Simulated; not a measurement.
All numbers below come from DFT PBE, scalar-relativistic, plane waves, PAW, and for the lanthanide a 4f-in-core norm-conserving potential. Settings: cutoff 630 eV, Γ-centred meshes spaced at most about 0.3 Å⁻¹, and about 0.25 Å⁻¹ or finer for metals (2π included), Gaussian smearing. No spin polarisation.

All energies are static (0 K, no zero-point motion).

**Question.** Order these relaxed structures of Dy3C by energy, lowest first, with the energy over the lowest of them.
1.

```xyz
4
Lattice="-1.8086 1.8086 7.3524 1.8086 -1.8086 7.3524 1.8086 1.8086 -7.3524" Properties=species:S:1:pos:R:3 pbc="T T T"
Dy    0.0000    0.0000    2.3967
Dy    0.0000    0.0000   12.3081
Dy    0.0000    0.0000    7.3524
C     0.0000    0.0000    0.0000
```

2.

```xyz
8
Lattice="6.2784 0.0000 0.0000 -3.1392 5.4373 0.0000 0.0000 0.0000 6.1526" Properties=species:S:1:pos:R:3 pbc="T T T"
Dy    1.8816    0.0000    4.6144
Dy   -0.9408    1.6295    4.6144
Dy    2.1984    3.8078    4.6144
Dy    4.3969    0.0000    1.5381
Dy   -2.1984    3.8078    1.5381
Dy    0.9408    1.6295    1.5381
C     0.0000    0.0000    0.0000
C     0.0000    0.0000    3.0763
```

3.

```xyz
4
Lattice="1.7714 -3.1212 0.0000 1.7714 3.1212 0.0000 0.0000 0.0000 9.3532" Properties=species:S:1:pos:R:3 pbc="T T T"
Dy    0.0000    0.0000    0.0000
Dy    0.8857    1.5606    6.1412
Dy    0.8857   -1.5606    3.2120
C     1.7714    0.0000    4.6766
```

**Answer.** 1 (0 meV/atom), 2 (25 meV/atom), 3 (182 meV/atom). Forms: cell 1 I4/mmm; cell 2 P6_3/mcm; cell 3 C222. Counting Dy atoms around C (those within 1.25 times the shortest such distance or 1.15 times the sum of covalent radii, 1.27 where that leaves under three): cell 1 has C 6; cell 2 has C 6; cell 3 has C 4. All come from invented guesses.

The k mesh leaves some 4 meV/atom of noise in the energy of each metallic cell. In I4/mmm, C222 an odd number of valence electrons (the lanthanide is held trivalent, its 4f shell in the core) allows no gap without spin; another valence of the lanthanide, a larger cell or a magnetic state could open one. Cells relaxed within their symmetry can be saddle points. Some types were kept out of the candidates beforehand, so the set may lack a known form.

The lanthanide is trivalent by construction, without f bands, f moments or other valences.
